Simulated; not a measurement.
# Trial structures of InSb₂As₃: starts and ends

Theory: DFT PBE, scalar-relativistic, plane waves, PAW. All cells share a 420 eV cutoff and Γ-centred k meshes spaced at most about 0.3 Å⁻¹ (about 0.25 or finer for metals, 2π included). No spin polarisation in the final relaxations.

Each guess was relaxed in cell and atoms at zero pressure, within the symmetry of its start. These are static total energies at zero pressure. Coordination counts As atoms around In and Sb (those within 1.25 times the shortest such distance or 1.15 times the sum of covalent radii; a plus sign parts nearer from farther groups; the shortest distance is added where it is long for a bond; a slash parts the counts of unlike sites).

| guess | made from | start group | V start (Å³/atom) | end group | V end (Å³/atom) | coordination at the end | gap on mesh (eV) | E over the lowest end (meV/atom) |
| --- | --- | --- | --- | --- | --- | --- | --- | --- |
| 1 | Lu2Al3Fe type | R-3m | 27.4 | R-3m | 26.5 | In 6 from 3.3 Å, Sb 6 from 3.2 Å | 0 | 95 |
| 2 | Zr2As3Se type | P4mm | 23.4 | P4mm | 25.9 | In 4, Sb 1/4+4 | 0 | 0 |
| 3 | random cell | P6/mmm | 29.2 | P6/mmm | 29.0 | In 6 from 3.6 Å, Sb 6 | 0 | 89 |
| 4 | random cell | P4/mmm | 28.6 | P4/mmm | 27.7 | In 4, Sb 4 | 0 | 116 |
| 5 | LaGa2Pt3 type | P6/mmm | 24.8 | P6/mmm | 28.9 | In 12 from 4.1 Å, Sb 6 | 0 | 117 |
| 6 | random cell | Fd-3m | 25.9 | ? | ? | ? | ? | ? |

Guess 6 as it starts:

Space group Fd-3m:1 (No. 227). a = 10.750 Å, b = 10.750 Å, c = 10.750 Å, α = 90.00°, β = 90.00°, γ = 90.00°
| atom | site | symmetry | x | y | z |
| --- | --- | --- | --- | --- | --- |
| In | 8b | -43m | 0.0000 | 0.0000 | 0.5000 |
| Sb | 16c | .-3m | 0.1250 | 0.1250 | 0.1250 |
| As | 16d | .-3m | 0.1250 | 0.6250 | 0.1250 |
| As | 8a | -43m | 0.2500 | 0.2500 | 0.2500 |

Q: Predict the end of this guess and its energy over the lowest end.

A: It ends in space group Fd-3m (No. 227), with a = 12.058 Å, 36.5 Å³/atom and no gap. It lies 0.66 eV/atom over the lowest end, above guess 5 and so the highest of the set. Counting As atoms around In and Sb, this end has In 4, Sb 2 and the lowest (guess 2) has In 4, Sb 1/4+4.

```
In Sb As
1.0
     0.00000    6.02905    6.02905
     6.02905    0.00000    6.02905
     6.02905    6.02905    0.00000
In Sb As
2 4 6
Cartesian
  0.0000 0.0000 0.0000
  3.0145 3.0145 3.0145
  7.5363 7.5363 7.5363
  4.5218 4.5218 7.5363
  4.5218 7.5363 4.5218
  7.5363 4.5218 4.5218
  1.5073 1.5073 1.5073
  4.5218 4.5218 1.5073
  4.5218 1.5073 4.5218
  1.5073 4.5218 4.5218
  9.0436 9.0436 9.0436
  6.0290 6.0290 6.0290
```

The zero of energy is the elements' standard structures at the same level; no fitted shifts are applied.

Q: Is the lowest end bound against the elements?

A: No: its formation energy is +0.24 eV/atom. It can't be a ground state, since the elements alone are lower.

The k mesh leaves some 4 meV/atom of noise in the energy of each metallic cell. No dispersion correction is applied, so the spacing and binding between layers, chains or molecules are poorly described (P4mm), and this can change margins and order among such cells. Spin–orbit coupling, which can matter for Sb, is left out. The reference form of As is held partly by dispersion forces, which this level lacks. Cells relaxed within their symmetry can be saddle points. A lower structure may well exist outside this small set. Some structure types and database cells were kept out of the candidates from the start, so a known form may be missing.

Timing: 6 of the runs behind this (PBE cell relaxation; inputs of 6 to 12 atoms) took 2 to 10 min of wall time each (median 3.2 min), on one thread of Arm Neoverse V2. Launch command: `dft run input.yaml --threads 1 --pin off --max-ram 2560MiB --backend cpu --events-out ev --progress --plain --runs-dir out`. The hosts were shared, so the times are rough. The program was a development build.
